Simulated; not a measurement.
Recipe of this trial structure of Nb₂ZnO₆: ordered vacancies on the cation sites of perovskite (Fm-3m, No. 225) (occupants of the shared sites, in ratio, Zn: 1, vacant: 1). The dimensions are guesses.

```
Nb Zn O
1.0
     0.00000    3.86087    3.86087
     3.86087    0.00000    3.86087
     3.86087    3.86087    0.00000
Nb Zn O
2 1 6
Direct
  0.25000 0.25000 0.25000
  0.75000 0.75000 0.75000
  0.00000 0.00000 0.00000
  0.75000 0.25000 0.25000
  0.25000 0.75000 0.75000
  0.25000 0.75000 0.25000
  0.75000 0.25000 0.75000
  0.25000 0.25000 0.75000
  0.75000 0.75000 0.25000
```

All numbers below come from an electronic-structure code, DFT PBE, scalar-relativistic, plane waves, PAW. Cutoff 420 eV, Gaussian smearing, Γ-centred meshes. Cell and atoms relax first on a coarse mesh and then on a finer one. In between, the cell is made exact in the group found at 0.06 Å. In metals the finer mesh still leaves noise of several meV/atom or more. The steps can't lower the symmetry of their start. No spin polarisation.

A guess keeps its type if space group and coordination stay and the shape of the cell changes little (axis ratios within about 15 %, angles within 6°); the volume may change.

Question: Does this structure survive the relaxation?

Answer: It keeps its type. The symmetry stays Fm-3m (No. 225). The volume per atom shrinks by 24.6 %, from 12.8 to 9.6 Å³. The shortest distance goes from 1.93 Å (Zn–O) to 1.85 Å (Zn–O). Counting neighbours within 15 % of an atom's shortest distance, the start has Nb 12, O 1, Zn 6 and the end Nb 12, O 1, Zn 6.

The last run used a 10×10×10 mesh for its 9-atom cell and Gaussian smearing of 0.10 eV. The cell is a metal run without spin; a magnetic state may lie lower. A structure relaxed within its symmetry needn't be a true minimum.

Cost: 4 of the runs behind this (inputs of 9 atoms; 1 unconverged or failed) lasted 5.6 s to 1.7 min of wall time each, on one thread of Arm Neoverse N1. Of these: PBE single point, 5.6 s; PBE cell relaxation (2 runs), 48 to 95 s each. Launch command: `dft run input.yaml --threads 1 --pin off --max-ram 2048MiB --backend cpu --events-out ev --progress --plain --runs-dir out`. This isn't a like-for-like benchmark. The hosts were shared, so the times are rough. The program was a development build.
